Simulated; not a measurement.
A run of the program is set up as follows.

File input.yaml:

```yaml
crystal:
  lattice:
    - [0.0, 2.32725273, 2.32725273]
    - [2.32725273, 0.0, 2.32725273]
    - [2.32725273, 2.32725273, 0.0]
  atoms:
    - { symbol: Cu, position: [0.0, 0.0, 0.0] }
    - { symbol: O, position: [0.25, 0.25, 0.25] }
hamiltonian:
  xc: pbe
  pseudopotentials: { kind: paw }
kpoints:
  mp_grid: { grid: [10, 10, 10] }
scf:
  occupations: { method: fermi_dirac, width: 0.05 }
output:
  forces: true
  stress: true
  eigenvalues: true
  write_density: true
  write_potential: true
  elf: true
  volumetric_format: npy
```

Potentials or basis: built-in PAW.

Launch:

```console
$ dft run input.yaml --threads 2 --pin off --max-ram 5632MiB --backend cpu --events-out ev --progress --plain --runs-dir out
```

Question: Estimate the pressure.

Answer: -9.6 GPa.

Question: What does it give for the band gap on the k mesh?

Answer: None (metal or under the smearing width).

Caveat: the pressure holds a Pulay correction of +0.6 GPa for the finite cutoff; an odd number of electrons without spin polarisation forces a metal; a magnetic or distorted state may lie lower; the run has no spin polarisation; semilocal functionals often make such compounds metallic where correlation or magnetic order opens a gap, which also shifts bond lengths. With open d or f shells a metallic result of PBE can be an artefact of self-interaction; +U or a hybrid may open a gap.

A run of the PBE single point behind this (2 atoms in its input) took 1.5 s (wall time) on 2 threads of Intel Xeon Platinum 8488C (Sapphire Rapids), with a peak memory of 0.36 GiB. The host was shared with other jobs. The program was a development build.
